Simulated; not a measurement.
Input

```yaml
crystal:
  lattice:
    - [2.449952263, 0.0, 0.0]
    - [0.0, 2.449952263, 0.0]
    - [0.0, 0.0, 3.4650351652]
  atoms:
    - { symbol: Ni, position: [0.0, 0.0, 0.0], spin: -0.673 }
    - { symbol: Ni, position: [0.5, 0.5, 0.5], spin: -0.673 }
hamiltonian:
  xc: pbe
  pseudopotentials:
    kind: paw
    paw:
      Ni: "pseudopotentials/Ni.paw"
basis:
  ecutwfc: 420
  fft_grid_basis: typed
kpoints:
  mp_grid: { grid: [21, 21, 15], shift: [0, 0, 0] }
magnetization:
  spin_polarized: true
scf:
  occupations: { method: fermi_dirac, width: 0.05 }
output:
  stress: true
```

and its output:

```
Engine: dft, x86_64-unknown-linux-gnu
Pseudopotentials: kind: paw
Pseudopotential: Ni, paw, valence charge 18, recommended cutoff 420 eV (normal) 
Functional definition: PBE
  parameter kappa = 0.804
  parameter beta = 0.06672455060314922
  exchange = pbe_x(kappa = kappa, mu = beta*pi^2/3)
  correlation = pbe_c(beta = beta)
Crystal: 2 atoms, lattice volume = 20.798 Å³
Basis set: ecut = 420 eV, 387 PW (Γ)
Bands: 23, of which v1, the nominal top of the filled ones, is band 18 counted from 1 (17 counted from 0)
Symmetry: 32 space group operations
Space group: I4/mmm (ITA 139), of the structure as read, at distance tolerance 2.8e-5 Å
Magnetic group: BNS 139.531 (UNI 1191), of the structure as read, at distance tolerance 2.8e-5 Å
k-points: 528 of 6615
Non-local potential: Ni, projectors of the file, l = 0: 3, l = 1: 2, l = 2: 3, l = 3: 1
PAW form: soft (Blöchl's): semilocal exchange-correlation on the pseudo side does not see the compensation charge
PAW one-centre angular grid: Ni, 590 points (default); XC on 64 Gauss nodes
Initial density: superposition of atomic densities (chi_scale 0.1, normalization cell)
Starting moments: Σ|m| = 1.346 μB on 2 of 2 sites
Initial wavefunctions: pseudopotential atomic-orbital guess
Functional: x = pbe(κ = 0.804, μ = 0.2195149727645171), c = pbe(β = 0.06672455060314922)
SCF iter   1: F=—  HF=-11677.812112 eV  |F-HF|=—  |Δ(HF+E_count)|=         —  Δρ=9.41e-2 (↑9.41e-2 ↓1.34e-2)  dr2=1.30e0  dr2_m=3.64e-1  M=-1.620 μB ∫|m|=1.714 μB  β_m=0.30  ethr=3.10e-3  ⟨swp⟩=5.3  Hψ=89682  notcnv=0
Mixer restart at iter 1: flushing history
SCF iter   2: F=—  HF=-11677.600357 eV  |F-HF|=—  |Δ(HF+E_count)|=   2.12e-1  Δρ=3.12e-2 (↑2.33e-2 ↓3.12e-2)  dr2=2.58e-2  dr2_m=1.15e-1  M=-1.519 μB ∫|m|=1.631 μB  β_m=0.33  ethr=3.10e-3  ⟨swp⟩=2.7  Hψ=44970  notcnv=0  defer=115
SCF iter   3: F=—  HF=-11678.309003 eV  |F-HF|=—  |Δ(HF+E_count)|=   7.09e-1  Δρ=2.34e-2 (↑9.23e-3 ↓2.34e-2)  dr2=4.24e-2  dr2_m=2.99e-2  M=-1.453 μB ∫|m|=1.581 μB  β_m=0.56  ethr=7.17e-5  ⟨swp⟩=2.1  Hψ=42319  notcnv=0  defer=115
SCF iter   4: F=—  HF=-11679.245354 eV  |F-HF|=—  |Δ(HF+E_count)|=   9.36e-1  Δρ=2.06e-2 (↑2.06e-2 ↓1.08e-2)  dr2=1.15e-1  dr2_m=6.58e-3  M=-1.310 μB ∫|m|=1.468 μB  β_m=0.78  ethr=7.17e-5  ⟨swp⟩=2.5  Hψ=47767  notcnv=0  defer=115
SCF iter   5: F=—  HF=-11679.412302 eV  |F-HF|=—  |Δ(HF+E_count)|=   1.67e-1  Δρ=6.22e-3 (↑6.22e-3 ↓4.50e-3)  dr2=1.38e-2  dr2_m=2.41e-4  M=-1.251 μB ∫|m|=1.418 μB  β_m=0.89  ethr=7.17e-5  ⟨swp⟩=2.0  Hψ=44966  notcnv=0  defer=118
SCF iter   6: F=—  HF=-11679.424950 eV  |F-HF|=—  |Δ(HF+E_count)|=   1.26e-2  Δρ=2.93e-4 (↑2.93e-4 ↓1.66e-4)  dr2=8.88e-6  dr2_m=3.52e-6  M=-1.238 μB ∫|m|=1.408 μB  β_m=0.95  ethr=3.85e-5  ⟨swp⟩=2.0  Hψ=42616  notcnv=0  defer=163
SCF iter   7: F=—  HF=-11679.425082 eV  |F-HF|=—  |Δ(HF+E_count)|=   1.32e-4  Δρ=5.57e-4 (↑5.57e-4 ↓1.39e-4)  dr2=5.49e-5  dr2_m=1.03e-5  M=-1.236 μB ∫|m|=1.407 μB  β_m=0.95  ethr=2.47e-8  ⟨swp⟩=2.0  Hψ=43851  notcnv=0  defer=163
SCF iter   8: F=—  HF=-11679.425090 eV  |F-HF|=—  |Δ(HF+E_count)|=   7.30e-6  Δρ=1.22e-4 (↑1.22e-4 ↓5.23e-5)  dr2=3.66e-6  dr2_m=2.72e-7  M=-1.236 μB ∫|m|=1.406 μB  β_m=0.89  ethr=2.47e-8  ⟨swp⟩=2.0  Hψ=38993  notcnv=0  defer=163
SCF iter   9: F=—  HF=-11679.425090 eV  |F-HF|=—  |Δ(HF+E_count)|=   6.00e-7  Δρ=9.01e-6 (↑9.01e-6 ↓4.77e-6)  dr2=2.24e-8  dr2_m=9.67e-10  M=-1.236 μB ∫|m|=1.406 μB  β_m=0.95  ethr=1.02e-8  ⟨swp⟩=2.0  Hψ=33128  notcnv=0  defer=163
SCF iter  10: F=-11679.425090 eV  HF=-11679.425090 eV  |F-HF|=1.59e-9  |Δ(HF+E_count)|=   2.94e-9  Δρ=2.91e-6 (↑2.91e-6 ↓1.20e-6)  dr2=2.06e-9  dr2_m=1.55e-10  M=-1.236 μB ∫|m|=1.406 μB  ethr=6.22e-11  ⟨swp⟩=2.4  Hψ=84941  notcnv=0
SCF 1 converged in 10 iterations: F = -11679.425090 eV  dr2 = 2.06e-9
SCF converged after 10 iterations
Magnetization: -1.2359 μB (17.3820 up, 18.6180 down)
Absolute magnetization: 1.4079 μB (∫|ρ↑−ρ↓|, with the PAW one-centre terms)
Spin contamination: 0.0124 ħ² per cell (⟨S²⟩ above its minimum at these occupations)
Per-site moments (μB) at R_I (Å): [(-0.6547008937243631, 1.0106053084875), (-0.654700893724363, 1.0106053084875)]
Free energy (F): -11679.425090 eV
Harris-Foulkes:  -11679.425090 eV  (|F-HF|=1.59e-9)
Internal energy: -11679.398111 eV  (E = F + TS)
E sigma→0 (E₀):  -11679.411601 eV
Entropy (-TS):   -0.026979 eV (-13.489 meV/atom)
Fermi energy:    19.243871 eV
--- Per-component energies (eV) ---
  E_band       = -534.206238
  E_kinetic    = 566.096666
  E_local      = -6724.173797  (includes V_loc(G=0)·N_el)
  E_nonlocal   = 1270.206644
  E_hartree    = 2811.014176
  E_xc         = -170.553939
  E_vxc        = -219.996514  (∫ρ·V_xc dr)
  E_paw        = -3258.384581  (= ΣΔE_a)
  E_vpaw       = -1048.363731  (= ΣTr[D̂ρ^β])
  E_aug_tail   = 0.001022  (compensation charges beyond the density's cutoff)
  E_ewald      = -6173.604301
  E_smearing   = -0.026979  (= −TS)
  E_closure    = -0.000000  (closes the sum)
  Σ components = -11679.425090   (vs F -11679.425090, Δ=0.00e0)
--- Stress (GPa, compression-positive) ---
       10.247966       0.000000       0.000000
        0.000000      10.247966       0.000000
        0.000000       0.000000      10.358832
  P = ⅓ Tr σ = 10.2849 GPa (102.849 kbar)
```

Run time: the PBE equation of state behind this (2 atoms in its input) needed 62 s on one thread (processor not recorded). The program was a development build.
